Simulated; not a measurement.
Level of theory: DFT PBE, scalar-relativistic, plane waves, PAW. Settings: cutoff 420 eV, Γ-centred meshes spaced at most about 0.3 Å⁻¹, and about 0.25 Å⁻¹ or finer for metals (2π included), Gaussian smearing. No spin polarisation in the final relaxations.

Temperature and zero-point effects are left out.

Two relaxed structures of ScAs₅:

A.

```xyz
6
Lattice="4.0069 2.3134 2.7025 -4.0069 2.3134 2.7025 0.0000 -4.6267 2.7025" Properties=species:S:1:pos:R:3 pbc="T T T"
Sc    0.0000    0.0000    4.0538
As    0.0000    0.0000    1.2578
As    0.0000    0.0000    6.8498
As    2.0034   -1.1567    2.7025
As    0.0000    2.3134    2.7025
As   -2.0034   -1.1567    2.7025
```

B.

```xyz
6
Lattice="0.0000 3.9102 3.9102 3.9102 0.0000 3.9102 3.9102 3.9102 0.0000" Properties=species:S:1:pos:R:3 pbc="T T T"
Sc    3.9102    3.9102    3.9102
As    6.8465    6.8465    6.8465
As    6.8465    4.8841    4.8841
As    1.9551    1.9551    1.9551
As    4.8841    6.8465    4.8841
As    4.8841    4.8841    6.8465
```

Question: Which would you expect to be lower, and how large is the difference?

Answer: They are level within the accuracy (5 meV/atom apart, with B the lower in these runs). A has space group R-3m (No. 166), 25.1 Å³/atom and no gap on its mesh; B has space group F-43m (No. 216), 19.9 Å³/atom and no gap. Counting As atoms around Sc (those within 1.25 times the shortest such distance or 1.15 times the sum of covalent radii), A has Sc 8 and B has Sc 16. A holds As–As pairs (shortest 2.52 Å); in B the shortest As–As distance is 2.75 Å, near bonding range too. Even the lower one lies +0.11 eV/atom against the reference forms of the elements (uncorrected), so neither is stable at this level. In A, around Sc lie 8 As at 2.68–2.80 Å; As on a site of symmetry 3m is surrounded by 1 As at 2.52 Å, 3 As at 2.73 Å and 1 Sc at 2.80 Å; As on a site of symmetry 2/m is surrounded by 2 Sc at 2.68 Å and 2 As at 2.73 Å. In B, Sc is surrounded by 16 As at 3.24–3.39 Å; As on a site of symmetry 3m has 6 As at 2.75–2.78 Å, 3 As at 3.24 Å and 3 Sc at 3.24 Å; around As on a site of symmetry -43m lie 12 As at 3.24 Å and 4 Sc at 3.39 Å. Both come from invented guesses. A third cell relaxed alike, in P-6m2, lies 182 meV/atom below the lower of the two.

The k mesh leaves some 4 meV/atom of noise in the energy of each metallic cell. Cells relaxed within their symmetry can be saddle points.

Cost: 3 of the runs behind this (PBE cell relaxation; inputs of 6 atoms) needed 73 s to 7.4 min of wall time each, on one thread of Arm Neoverse V1. Launch command: `dft run input.yaml --threads 1 --pin off --max-ram 2560MiB --backend cpu --events-out ev --progress --plain --runs-dir out`. The hosts were shared, and the program was a development build.
